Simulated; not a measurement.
Free-standing sheet of ZnSe (a trial structure of the honeycomb type):

```xyz
2
Lattice="4.0650 0.0000 0.0000 -2.0325 3.5204 0.0000 0.0000 0.0000 28.0000" Properties=species:S:1:pos:R:3 pbc="T T F"
Zn    0.0000    2.3470   14.1289
Se    2.0325    1.1735   13.8711
```

Theory: DFT PBE+D3(BJ), scalar-relativistic, plane waves, PAW. Settings: cutoff 420 eV, Γ-centred mesh 12×12×1 on the computed 2-atom cell, Gaussian smearing of 0.02 eV; no spin polarisation. No periodic images along c.

Without a field its gap is 1.88 eV.

(1) An external electric field is applied along +c with the atoms held. How do the gap, the energy and the largest force respond?

Results:

(1)
| field (V/Å) | gap | ΔE (meV/cell) | largest force (eV/Å) |
| --- | --- | --- | --- |
| -0.20 | 1.88 eV | 4.2 | 0.032 |
| +0.10 | 1.88 eV | -5.4 | 0.017 |
| +0.20 | 1.88 eV | -13.0 | 0.034 |
| +0.35 | 1.88 eV | -28.5 | 0.059 |

Wall-clock times with 2 atoms in the input: PBE+D3(BJ) single point (4 runs), 21 to 25 s each; PBE+D3(BJ) cell relaxation, 97 s. They ran on one thread of Arm Neoverse V2. This isn't a like-for-like benchmark. The hosts were shared with other jobs. The program was a development build.
